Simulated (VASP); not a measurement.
Set up this calculation in VASP 6.6.1, as the native input.

```yaml
Task: relaxation of cell and atoms
Functional: PBE
Potentials_or_basis: VASP PAW PBE potentials, release 64 (Ba_sv, Zr_sv, O)
Cutoff: 520 eV
k_mesh: 4 × 4 × 4
Occupations: gaussian, width 0.15 eV
Spin: no spin polarisation
Further_INCAR_settings: PREC = Normal; ALGO = Fast; EDIFF = 0.0001; IBRION = 2; EDIFFG = -0.08; NSW = 24; ISIF = 3
```

The structure of BaZr2O3 lies in POSCAR:

```
BaZr2O3
1.0
    2.0790695700     -6.0576479500      0.0000000000
    2.0790695700      6.0576479500      0.0000000000
    0.0000000000      0.0000000000      3.7087971200
Ba Zr O
1 2 3
Direct
    0.0000000000      0.0000000000      0.5000000000
    0.6652198600      0.3347801400      0.0000000000
    0.3347801400      0.6652198600      0.0000000000
    0.1702645300      0.8297354700      0.0000000000
    0.8297354700      0.1702645300      0.0000000000
    0.5000000000      0.5000000000      0.0000000000
```

The cell was built by a generator and needn't be a form met in nature.

These files were run (other wordings do the same):

INCAR

```
SYSTEM = BaZr2O3
PREC = Normal
ENCUT = 520
EDIFF = 1E-4
ISMEAR = 0
SIGMA = 0.15
LREAL = .FALSE.
LASPH = .TRUE.
NELM = 60
ALGO = Fast
ISIF = 3
LWAVE = .FALSE.
LCHARG = .FALSE.
GGA = PE
IBRION = 2
NSW = 24
EDIFFG = -0.08
KPAR = 2
```

KPOINTS

```
Automatic mesh
0
G
  4 4 4
  0 0 0
```

Potentials or basis: VASP PAW PBE potentials, release 64 (Ba_sv, Zr_sv, O).

Command:

```bash
$ cat potpaw_PBE.64/Ba_sv/POTCAR potpaw_PBE.64/Zr_sv/POTCAR potpaw_PBE.64/O/POTCAR > POTCAR
$ mpirun -np 2 vasp_std > vasp.out
```

It gave:

| Item | Value |
| --- | --- |
| Relaxed volume | 17.77 Å³/atom |
| Relaxed cell | a = 6.789 Å, b = 6.789 Å, c = 3.826 Å, α = 90.00°, β = 90.00°, γ = 142.80° |
| Space group after relaxing (to 0.05 Å) | Cmmm (No. 65) |
| Energy gained by relaxing | 188.4 meV/atom |
| Ionic steps | 9 |
| Pressure after relaxing | -0.1 GPa |
| Largest force after relaxing | 0.030 eV/Å |
| Band gap on the k mesh | none (metal or under the smearing width) |

Caveat: the k mesh is coarse (spacing up to 0.42 Å⁻¹), so the values aren't converged; the relaxation stopped at a loose force limit of 0.08 eV/Å, so its end isn't a converged minimum.

Run time: 75 s on 2 MPI ranks on Intel(R) Xeon(R) 6975P-C (Granite Rapids), with other jobs on the host, peak memory 0.21 GiB a rank.
